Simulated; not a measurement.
How far is PAW off for GaBi?

```yaml
crystal:
  lattice:
    - [0.00000, 2.99902, 2.99902]
    - [2.99902, 0.00000, 2.99902]
    - [2.99902, 2.99902, 0.00000]
  atoms:
    - { symbol: Ga, position: [0.00000, 0.00000, 0.00000] }
    - { symbol: Bi, position: [0.50000, 0.50000, 0.50000] }
```

Atoms are numbered in the order listed.

The cell was built from the rocksalt type and relaxed in the same program, and has space group Fm-3m; it needn't be a known or the stable phase.

No spin–orbit coupling, which matters for the heavy atoms here.

Methods: DFT, PBE, PAW with the program's default frozen-core files, scalar-relativistic; DFT, PBE, all-electron PAW with datasets made for the crystal, scalar-relativistic; DFT, PBE, all-electron LAPW, scalar-relativistic.

For PAW: a Γ-centred 11×11×11 k mesh, Fermi–Dirac smearing of 0.03 eV, cutoff 420 eV, no spin polarisation. The crystal-made all-electron datasets (AE datasets) take a cutoff of 260 eV at this cell. LAPW targets a basis error of 0.25 meV/atom. The runs share mesh, smearing and spin set-up. Plane-wave (PAW) pressures include the program's estimate of the Pulay term.

Stress and pressure are positive in compression.

Levels count from the Fermi level.

```json
{"quantity": "pressure (GPa)", "PAW": "0.02", "AE datasets": "0.04", "LAPW": "0.04"}
{"quantity": "highest filled level at W (eV)", "PAW": "-3.602", "AE datasets": "-3.602", "LAPW": "-3.602"}
{"quantity": "lowest empty level at W (eV)", "PAW": "2.055", "AE datasets": "2.055", "LAPW": "2.055"}
{"quantity": "highest filled level at Γ (eV)", "PAW": "-1.956", "AE datasets": "-1.955", "LAPW": "-1.955"}
{"quantity": "lowest empty level at Γ (eV)", "PAW": "0.267", "AE datasets": "0.266", "LAPW": "0.266"}
```

PAW's pressure differs from the LAPW value by -0.02 GPa.

Cost: 3 timed runs behind this (inputs of 2 atoms) took 17 to 33 s of wall time each, on one thread (processor not recorded). Launch command: `dft run input.yaml --threads 1 --pin off --max-ram 2048MiB --backend cpu --events-out ev --progress --plain --runs-dir out`. The program was a development build.
